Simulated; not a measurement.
Theory: DFT PBE, scalar-relativistic, plane waves, PAW. All cells share a 420 eV cutoff and Γ-centred k meshes spaced about 0.3 Å⁻¹ or finer (0.25 for metals, 2π included). No spin polarisation.

All energies are static (0 K, no zero-point motion).

Two forms of ZrIn₂Te₂ were relaxed alike.

A.

```xyz
5
Lattice="1.9669 1.1356 11.2420 -1.9669 1.1356 11.2420 0.0000 -2.2711 11.2420" Properties=species:S:1:pos:R:3 pbc="T T T"
Zr    0.0000    0.0000   16.8629
In    0.0000    0.0000   12.4787
In    0.0000    0.0000   21.2471
Te    0.0000    0.0000   26.2644
Te    0.0000    0.0000    7.4614
```

B.

```xyz
5
Lattice="3.8832 0.0000 0.0000 -1.9416 3.3629 0.0000 0.0000 0.0000 11.9800" Properties=species:S:1:pos:R:3 pbc="T T T"
Zr    0.0000    0.0000    5.9900
In    0.0000    0.0000    1.5729
In    0.0000    0.0000   10.4071
Te    0.0000    2.2419    4.1241
Te    1.9416    1.1210    7.8559
```

Question: Which would you expect to be lower, and how large is the difference?

Answer: A is lower, by 20 meV/atom. A has space group R-3m (No. 166), 30.1 Å³/atom and no gap on its mesh; B has space group P-3m1 (No. 164), 31.3 Å³/atom and no gap. The denser one is the lower, and pressure would at first widen the difference. In A, Zr has 6 Te at 2.92 Å; In is surrounded by 3 In at 3.36 Å and 3 Te at 3.41 Å; Te is surrounded by 3 Zr at 2.92 Å and 3 In at 3.41 Å. In B, Zr has 6 Te at 2.92 Å; In has 1 In at 3.15 Å and 3 Te at 3.40 Å; Te is surrounded by 3 Zr at 2.92 Å and 3 In at 3.40 Å. Both come from trial cells of a structure search, whose lowest cell (R-3m, 29.9 Å³/atom) lies 14 meV/atom below the lower of the two.

The k mesh leaves some 4 meV/atom of noise in the energy of each metallic cell. Spin–orbit coupling, which can matter for Te, is left out. Trial moments fell under 0.15 μB along the way in R-3m and P-3m1; another start might hold them. Cells relaxed within their symmetry can be saddle points. Some types were kept out of the candidates beforehand, so the set may lack a known form.

Wall-clock times with 5 atoms in the input, where recorded: PBE single point (2 runs), 25 to 50 s each; PBE cell relaxation (3 runs), 3 to 7.9 min each. They ran on one thread of Intel Xeon Platinum 8259CL (Skylake/Cascade Lake). Launch command: `dft run input.yaml --threads 1 --pin off --max-ram 2560MiB --backend cpu --events-out ev --progress --plain --runs-dir out`. The times give a sense of scale, and aren't a controlled comparison. The hosts were shared, and the program was a development build.
